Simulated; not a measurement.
Method: DFT PBE, scalar-relativistic, plane waves, PAW. Settings: cutoff 420 eV, Γ-centred meshes spaced at most about 0.3 Å⁻¹, and about 0.25 Å⁻¹ or finer for metals (2π included), Gaussian smearing. No spin polarisation in the final relaxations.

All energies are static (0 K, no zero-point motion).

Two forms of BeZnTeO were relaxed alike.

A.

```
Be Zn Te O
1.0
     3.44737    0.00000    0.00000
     0.00000    3.44737    0.00000
     0.00000    0.00000    5.24652
Be Zn Te O
1 1 1 1
Direct
  0.00000 0.00000 0.00000
  0.50000 0.50000 0.50000
  0.50000 0.50000 0.00000
  0.00000 0.00000 0.50000
```

B.

```
Be Zn Te O
1.0
     3.57559    0.00000    0.00000
     0.00000    3.57559    0.00000
     0.00000    0.00000    4.67113
Be Zn Te O
1 1 1 1
Direct
  0.00000 0.00000 0.00000
  0.00000 0.00000 0.50000
  0.50000 0.50000 0.00000
  0.50000 0.50000 0.50000
```

Question: Which placement of the atoms is lower in energy, and by how much?

Answer: A is lower, by 158 meV/atom. The two share one framework of sites and differ in which element sits where. A has space group P4/mmm (No. 123), 15.6 Å³/atom and no gap on its mesh; B has space group P4/mmm (No. 123), 14.9 Å³/atom and no gap. Counting Be, Te or Zn atoms around O (for each partner element, those within 1.25 times its shortest distance or 1.15 times the sum of covalent radii, where it is the nearest in units of that sum or under 1.3; the shortest distance is added where it is long for a bond), A has O 4 from 2.4 Å and B has O 2. The lower one is the more open, so pressure narrows the difference. In A, around Be lie 4 Te at 2.44 Å and 2 O at 2.62 Å; Zn has 4 O at 2.44 Å and 2 Te at 2.62 Å; around Te lie 4 Be at 2.44 Å and 2 Zn at 2.62 Å; O has 4 Zn at 2.44 Å and 2 Be at 2.62 Å. In B, around Be lie 2 Zn at 2.34 Å and 4 Te at 2.53 Å; Zn has 2 Be at 2.34 Å and 4 O at 2.53 Å; Te has 2 O at 2.34 Å and 4 Be at 2.53 Å; O is surrounded by 2 Te at 2.34 Å and 4 Zn at 2.53 Å. Both come from invented guesses. A third cell relaxed alike, in P3m1, lies 0.82 eV/atom below the lower of the two.

These runs have no spin–orbit coupling, which can matter for Te. Cells relaxed within their symmetry can be saddle points.

Timing: 3 of the runs behind this (PBE cell relaxation; inputs of 4 atoms) took 2.5 to 8 min of wall time each, on one thread of Intel Xeon at 2.7 GHz. Launch command: `dft run input.yaml --threads 1 --pin off --max-ram 2560MiB --backend cpu --events-out ev --progress --plain --runs-dir out`. The hosts were shared, and the program was a development build.
